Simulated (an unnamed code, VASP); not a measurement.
**Cross-check of Si27PC26 (P_C) between VASP and the unnamed code**

Wanted: the spread between two codes on one cell, functional and k mesh. The structure shown is the start of the unnamed-code relaxation below; VASP solves that cell, so the two are compared at the walk's first step.

Program: the unnamed code. Level of theory: plane waves, with VASP 6.6.1 beside it; r2SCAN. Results are calculated unless marked as measured.

## Step 1: The starting structure

The cell holds 54 atoms: 27 Si, 26 C and 1 P. Its edges and angles: a = 9.242 Å, b = 9.242 Å, c = 9.242 Å, α = 60.0°, β = 60.0°, γ = 60.0°. It derives from SiC (SiC (F-43m)). Nearest the centre at fractional (0.417, 0.417, 0.417): P54 at 0.05 Å, Si17 at 1.85 Å, Si23 at 1.86 Å, Si14 at 1.86 Å, Si15 at 1.87 Å, C43 at 3.03 Å, C40 at 3.03 Å, C48 at 3.05 Å. The cell carries charge −1.

As a file:

```
Si C P
1.0
     0.00000    6.53489    6.53489
     6.53489    0.00000    6.53489
     6.53489    6.53489    0.00000
Si C P
27 26 1
Cartesian
  13.0279 6.5337 6.5076
  8.7297 8.7230 13.0236
  10.8851 10.8925 13.0202
  2.1428 0.0243 2.1529
  4.3463 2.1666 2.2258
  6.5466 4.3700 2.2250
  10.9099 13.0240 10.8993
  6.5073 2.1434 4.3794
  8.7317 10.8645 10.9293
  6.5127 2.2224 8.7055
  8.6668 4.3550 8.7317
  10.8986 6.5793 8.7349
  2.1897 2.1597 4.3116
  4.3355 4.3950 4.3806
  6.5664 6.5050 4.3813
  4.3475 2.2126 6.4997
  6.5004 4.3924 6.5403
  8.6905 6.4925 6.5486
  13.0276 10.9002 10.8661
  2.1940 6.5021 4.3222
  10.8570 8.7271 10.9249
  8.7007 10.8821 6.5824
  4.3438 6.4876 6.5249
  6.5609 8.6997 6.4944
  10.8749 10.8473 8.7298
  6.5779 6.5106 8.7053
  8.7213 8.6703 8.7377
  1.1047 1.1363 1.0835
  3.2464 3.2336 1.0590
  5.4244 5.4427 1.1342
  3.2621 1.0409 3.2795
  5.4036 3.2871 3.2859
  7.5957 5.4051 3.2738
  5.3965 1.0809 5.4435
  7.6413 3.3140 5.4518
  9.8087 5.4946 5.4544
  1.0761 3.3016 3.2334
  3.2746 5.4811 3.3021
  5.4489 7.5783 3.2475
  3.2887 3.3126 5.4483
  7.6559 7.6339 5.4830
  5.4003 3.2482 7.6157
  7.5879 5.4456 7.5895
  9.8352 7.6613 7.6186
  1.0872 5.4039 5.4730
  3.2554 7.5757 5.4500
  5.4122 9.8103 5.4095
  3.3018 5.4111 7.6133
  5.4894 7.6484 7.6234
  7.6537 9.8424 7.6203
  5.3995 5.4483 9.8212
  7.5850 7.6535 9.7922
  9.7973 9.8377 9.8374
  5.4802 5.4757 5.4254
```

## Step 2: unnamed code: relaxation, r2SCAN

The unnamed code runs on its PAW soft_1 files.

The two programs are compared at the cell with which this relaxation starts, whose forces are those of its first step.

Input file input.yaml:

```yaml
crystal:
  lattice:
    - [0.0, 2.17829624, 2.17829624]
    - [2.17829624, 0.0, 2.17829624]
    - [2.17829624, 2.17829624, 0.0]
  atoms:
    - { symbol: Si, position: [0.0, 0.0, 0.0] }
    - { symbol: C, position: [0.25, 0.25, 0.25] }
  supercell: [3, 3, 3]
  defects: [{ substitution: { at: 27, symbol: P } }]
total_charge: -1
basis:
  ecutwfc: 500
  xc_grid: 2
hamiltonian:
  xc: r2scan
  pseudopotentials: { kind: paw, paw: { folder: soft_1 } }
kpoints:
  mp_grid: { grid: [2, 2, 2], shift: [0.5, 0.5, 0.5] }
scf:
  occupations: { method: fixed }
  max_iter: 60
output:
  forces: true
  charged_corrections: { epsilon: 7.06, static_epsilon: 10.43 }
relax:
  f_tol: 0.02
  max_steps: 80
  random_displacement: { amplitude: 0.05, seed: 6161 }
checkpoint:
  write: "../qm1.relax.run"
  compress: false
  write_wavefunctions: true
  write_every: 100000
```

Launch:

```console
$ dft run input.yaml --threads 4 --pin off --max-ram 7536MiB --backend cpu --events-out ev --progress --plain --runs-dir out
```

Numbers of over 12 decimals in the logs are rounded to 6 here.

Log:

```text
Engine: dft, x86_64-unknown-linux-gnu
Pseudopotentials: kind: paw
Pseudopotential: Si, paw, valence charge 4, recommended cutoff 500 eV (meta_gga), soft_1/Si.paw
Pseudopotential: C, paw, valence charge 4, recommended cutoff 500 eV (meta_gga), soft_1/C.paw
Pseudopotential: P, paw, valence charge 5, recommended cutoff 500 eV (meta_gga), soft_1/P.paw
Functional definition: r2SCAN
  parameter k0 = 0.174
  parameter k1 = 0.065
  parameter a1 = 4.9479
  exchange = r2scan_x(k0 = k0, k1 = k1, a1 = a1)
  correlation = r2scan_c
Crystal: 54 atoms, lattice volume = 558.142 Å³
Basis set: ecut = 500 eV, 14163 PW (Γ), exchange–correlation on 144×144×144 points (8 copies of the dense FFT grid, shifted against one another)
Bands: 163, of which v1, the nominal top of the filled ones, is band 109 counted from 1 (108 counted from 0)
Symmetry: 1 space group operations
k-points: 4 of 8 (time reversal used)
Non-local potential: Si, projectors of the file, l = 0: 2, l = 1: 2, l = 2: 1
Non-local potential: C, projectors of the file, l = 0: 2, l = 1: 2, l = 2: 1
Non-local potential: P, projectors of the file, l = 0: 2, l = 1: 2, l = 2: 1
PAW form: soft (Blöchl's): semilocal exchange-correlation on the pseudo side does not see the compensation charge
PAW frozen core: Si, regenerated for the run's functional (the file was generated under x = pbe(κ = 0.804, μ = 0.219515), c = pbe(β = 0.066725))
PAW frozen core: C, regenerated for the run's functional (the file was generated under x = pbe(κ = 0.804, μ = 0.219515), c = pbe(β = 0.066725))
PAW frozen core: P, regenerated for the run's functional (the file was generated under x = pbe(κ = 0.804, μ = 0.219515), c = pbe(β = 0.066725))
PAW one-centre angular grid: Si, 302 points (default); XC on 160 Gauss nodes
PAW one-centre angular grid: C, 302 points (default); XC on 219 of its mesh's 2255 points in the sphere
PAW one-centre angular grid: P, 302 points (default); XC on 160 Gauss nodes
Initial density: superposition of atomic densities (chi_scale 0.1, normalization cell, long waves kept (reshape's long-wave potential 0.09 eV rms))
Initial wavefunctions: pseudopotential atomic-orbital guess
Functional: x = r2scan, c = r2scan; τ floored in thin density (d = 2e-4 eV/Å³)
SCF iter   1: F=—  HF=-24578.270597 eV  |F-HF|=—  |Δ(HF+E_count)|=         —  Δρ=1.29e-1  dr2=1.12e2  dr2_τ=1.33e1  ethr=3.10e-3  ⟨swp⟩=6.0  Hψ=2381  notcnv=0  defer=203
preconditioner: auto → Resta (q_TF=auto, 2.333 Å⁻¹)  ε∞=3.9  [insulator: Δε(μ)=0.160 eV  Ē_g=13.513 eV  n_scr=112 (ndim 8)  ℏωp=23.2 eV  f_vac=0.000  ε∞_Penn≈3.9]
SCF iter   2: F=—  HF=-24551.181877 eV  |F-HF|=—  |Δ(HF+E_count)|=    2.71e1  Δρ=4.89e-2  dr2=1.23e1  dr2_τ=1.25e0  ethr=3.10e-3  ⟨swp⟩=3.8  Hψ=1451  notcnv=0  defer=203
SCF iter   3: F=—  HF=-24551.676440 eV  |F-HF|=—  |Δ(HF+E_count)|=   4.95e-1  Δρ=1.81e-2  dr2=1.20e0  dr2_τ=4.34e-2  ethr=3.10e-3  ⟨swp⟩=2.2  Hψ=1013  notcnv=0  defer=207
SCF iter   4: F=—  HF=-24551.908072 eV  |F-HF|=—  |Δ(HF+E_count)|=   2.32e-1  Δρ=1.85e-3  dr2=1.73e-2  dr2_τ=1.92e-3  ethr=5.52e-4  ⟨swp⟩=3.8  Hψ=904  notcnv=0  defer=208
SCF iter   5: F=—  HF=-24551.909248 eV  |F-HF|=—  |Δ(HF+E_count)|=   1.18e-3  Δρ=5.10e-4  dr2=1.50e-3  dr2_τ=1.10e-4  ethr=7.95e-6  ⟨swp⟩=5.0  Hψ=1249  notcnv=0  defer=208
SCF iter   6: F=—  HF=-24551.909345 eV  |F-HF|=—  |Δ(HF+E_count)|=   9.70e-5  Δρ=1.27e-4  dr2=1.04e-4  dr2_τ=7.96e-6  ethr=6.90e-7  ⟨swp⟩=2.2  Hψ=950  notcnv=0  defer=208
SCF iter   7: F=-24551.909363 eV  HF=-24551.909363 eV  |F-HF|=4.67e-7  |Δ(HF+E_count)|=   1.86e-5  Δρ=3.29e-5  dr2=5.92e-6  dr2_τ=4.98e-7  ethr=4.59e-9  ⟨swp⟩=3.8  Hψ=2656  notcnv=0
SCF 1 converged in 7 iterations: F = -24551.909363 eV  dr2 = 5.92e-6
  greatest PAW one-centre occupation: 0.834 electrons in one spin orbital (limit 2), on the P atom at site 27 (counted from 0), in its partial waves of l = 0
relax step   1: F+E_penalty+E_count = -24551.90936280 eV  Δ(F+E_penalty+E_count) = +0.000e0 eV  max|allowed force component| = 7.406e0 eV/Å  Δτ_max = 0.0000 Å  (7 SCF iters, dr2 threshold 1.00e-5 eV, accepted)
Initial density: handed on by an earlier stage of this run
Initial wavefunctions: those handed on with the density
iter 1 solved again at ethr=4.87e-4 eV; its pass at ethr=3.10e-3 eV (dr2=1.06e0 eV) is discarded
SCF iter   1: F=—  HF=-24557.915036 eV  |F-HF|=—  |Δ(HF+E_count)|=         —  Δρ=1.09e-2  dr2=1.06e0  dr2_τ=3.93e-1  ethr=4.87e-4  ⟨swp⟩=1.5  Hψ=2677  notcnv=0  defer=206
preconditioner: auto → Resta (q_TF=auto, 2.333 Å⁻¹)  ε∞=4.3  [insulator: Δε(μ)=0.087 eV  Ē_g=12.775 eV  n_scr=112 (ndim 8)  ℏωp=23.2 eV  f_vac=0.000  ε∞_Penn≈4.3]
SCF iter   2: F=—  HF=-24557.911255 eV  |F-HF|=—  |Δ(HF+E_count)|=   3.78e-3  Δρ=5.42e-3  dr2=1.68e-1  dr2_τ=2.05e-3  ethr=4.87e-4  ⟨swp⟩=3.0  Hψ=719  notcnv=0  defer=208
[...]
k-point 2: bands = [... 105 lower, 8.8461, 9.1115, 9.3340, 11.5762, 12.7785, 12.8931, 13.3343, 13.4255, ... 50 higher]
  k-point 3: bands = [... 105 lower, 8.8458, 9.1115, 9.3336, 11.5762, 12.7769, 12.8947, 13.3341, 13.4268, ... 50 higher]
--- Relaxed structure (5 steps of the walk, 5 accepted, 0 SCFs on fresh bases) ---
  F+E_penalty+E_count = -24558.81726782 eV   max|allowed force component| = 1.969e-2 eV/Å
  atoms:
    - { symbol: Si, position: [0.000345248, -0.000549661, -0.000742462] }
    - { symbol: C, position: [0.083831, 0.082922, 0.082726] }
    - { symbol: Si, position: [0.000660877, -0.000182005, 0.332936] }
    - { symbol: C, position: [0.083574, 0.082631, 0.416917] }
    - { symbol: Si, position: [0.000207273, -0.000690094, 0.666650] }
    - { symbol: C, position: [0.083926, 0.083027, 0.749403] }
    - { symbol: Si, position: [0.000731505, 0.333040, -0.000361306] }
    - { symbol: C, position: [0.083559, 0.417091, 0.082465] }
    - { symbol: Si, position: [0.001848, 0.332231, 0.332067] }
    - { symbol: C, position: [0.079052, 0.417228, 0.417071] }
    - { symbol: Si, position: [-8.590333065358613e-5, 0.332479, 0.666902] }
    - { symbol: C, position: [0.079807, 0.416914, 0.752697] }
    - { symbol: Si, position: [0.000198856, 0.666859, -0.000885702] }
    - { symbol: C, position: [0.083931, 0.749597, 0.082839] }
    - { symbol: Si, position: [-6.984477965071845e-5, 0.667056, 0.332299] }
    - { symbol: C, position: [0.079870, 0.752887, 0.416696] }
    - { symbol: Si, position: [7.07915893474742e-5, 0.666893, 0.666643] }
    - { symbol: C, position: [0.084070, 0.749596, 0.749420] }
    - { symbol: Si, position: [0.334018, -0.000167679, -0.000450035] }
    - { symbol: C, position: [0.417990, 0.082636, 0.082489] }
    - { symbol: Si, position: [0.333136, 0.00100053, 0.332051] }
    - { symbol: C, position: [0.418163, 0.078151, 0.417072] }
    - { symbol: Si, position: [0.333420, -0.000995377, 0.666875] }
    - { symbol: C, position: [0.417805, 0.078917, 0.752698] }
    - { symbol: Si, position: [0.333121, 0.332241, 0.000764335] }
    - { symbol: C, position: [0.418143, 0.417263, 0.077974] }
    - { symbol: Si, position: [0.322261, 0.321349, 0.321157] }
    - { symbol: P, position: [0.416877, 0.415837, 0.415811] }
    - { symbol: Si, position: [0.322894, 0.322087, 0.698903] }
    - { symbol: C, position: [0.417771, 0.416820, 0.752872] }
    - { symbol: Si, position: [0.333384, 0.667059, -0.00115112] }
    - { symbol: C, position: [0.417769, 0.752920, 0.078769] }
    - { symbol: Si, position: [0.323064, 0.698727, 0.321946] }
    - { symbol: C, position: [0.417688, 0.753094, 0.416609] }
    - { symbol: Si, position: [0.333874, 0.666617, 0.666396] }
    - { symbol: C, position: [0.416899, 0.749884, 0.749695] }
    - { symbol: Si, position: [0.667742, -0.000692887, -0.000889916] }
    - { symbol: C, position: [0.750508, 0.083020, 0.082846] }
    - { symbol: Si, position: [0.667942, -0.00098213, 0.332360] }
    - { symbol: C, position: [0.753820, 0.078903, 0.416737] }
    - { symbol: Si, position: [0.667781, -0.000866088, 0.666706] }
    - { symbol: C, position: [0.750500, 0.083196, 0.749395] }
    - { symbol: Si, position: [0.667999, 0.332489, -0.00119594] }
    - { symbol: C, position: [0.753778, 0.416927, 0.078731] }
    - { symbol: Si, position: [0.699966, 0.322072, 0.321812] }
    - { symbol: C, position: [0.753966, 0.416816, 0.416663] }
    - { symbol: Si, position: [0.667503, 0.333017, 0.666417] }
    - { symbol: C, position: [0.750805, 0.415969, 0.749719] }
    - { symbol: Si, position: [0.667747, 0.666888, -0.00101552] }
    - { symbol: C, position: [0.750519, 0.749591, 0.082975] }
    - { symbol: Si, position: [0.667486, 0.666612, 0.332815] }
    - { symbol: C, position: [0.750804, 0.749855, 0.415827] }
    - { symbol: Si, position: [0.666993, 0.666125, 0.665925] }
    - { symbol: C, position: [0.750487, 0.749564, 0.749409] }
```

The job ended after 57 s (4 threads of Intel Xeon 6975P-C (Granite Rapids), shared host; peak memory 2.8 GiB).

(Continued in part 2 of 2.)

[Lines on the potential files, build, host, timing and source positions are cut from VASP's logs without a mark.]

[Logs are printed without paths, hosts, clocks, repeated set-up lines and the standing remarks that a program may print on its own settings, such as how far it seeks lower states.]

[Hosts, paths, dates, database ids (printed as entryN), source tags and the programs' standing remarks are cut or masked in the printed files.]

[VASP runs that did not converge can be left out without a line of their own.]
